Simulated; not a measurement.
## What DFT gives for LuHg

```
Hg Lu
1.0
     7.03782    0.08245   -0.09690
     0.04123    3.46290   -0.02759
    -0.04845   -0.02759    3.51143
Hg Lu
2 2
Cartesian
  0.0177 3.3920 3.3899
  3.5082 3.4719 3.4057
  1.9446 1.5632 1.8803
  5.3187 1.7274 1.6565
```

Single point with revPBE, no spin polarisation. Cutoff 420 eV, PAW datasets, 3×5×5 (shifted by 0.5, 0.5, 0 steps) k mesh, fermi-dirac filling (width 0.1 eV).

Q: Give the Bader charges.

A: Bader charges in e: Lu +1.46, Hg -1.52 to -1.40. In the mean Lu gives up most and Hg takes most.

Q: What does the stress say?

A: The pressure is 16.8 GPa (compression positive), so with the atoms held at these fractions the cell would first expand; the forces are large, so a full relaxation may end otherwise. The principal stresses 12.3, 16.7, 21.2 GPa differ, so its shape would change too.

Q: Is there a gap?

A: It is a metal, with about 3 states/eV a cell as the mean within 0.25 eV of the Fermi level, mostly Lu d (76 %).

Q: What do density and ELF say about some of the short contacts?

A: Hg–Lu at 2.67 Å: least valence density 0.37 e/Å³ and ELF 0.19 there. Lu–Lu at 3.39 Å: least valence density 0.11 e/Å³ and ELF 0.12 there. These are pseudo-fields; inside the PAW spheres they differ from the all-electron ones.

Origin: a strained cell with displaced atoms, so it need not be a known compound. Caveats: the k mesh is coarse if the cell is a metal; atoms or cell far from equilibrium; forces of this functional can be a tenth off on these datasets.

Timing: the run behind this (4 atoms in its input) needed 61 s (wall time) on 2 threads (processor not recorded). The program was a development build.
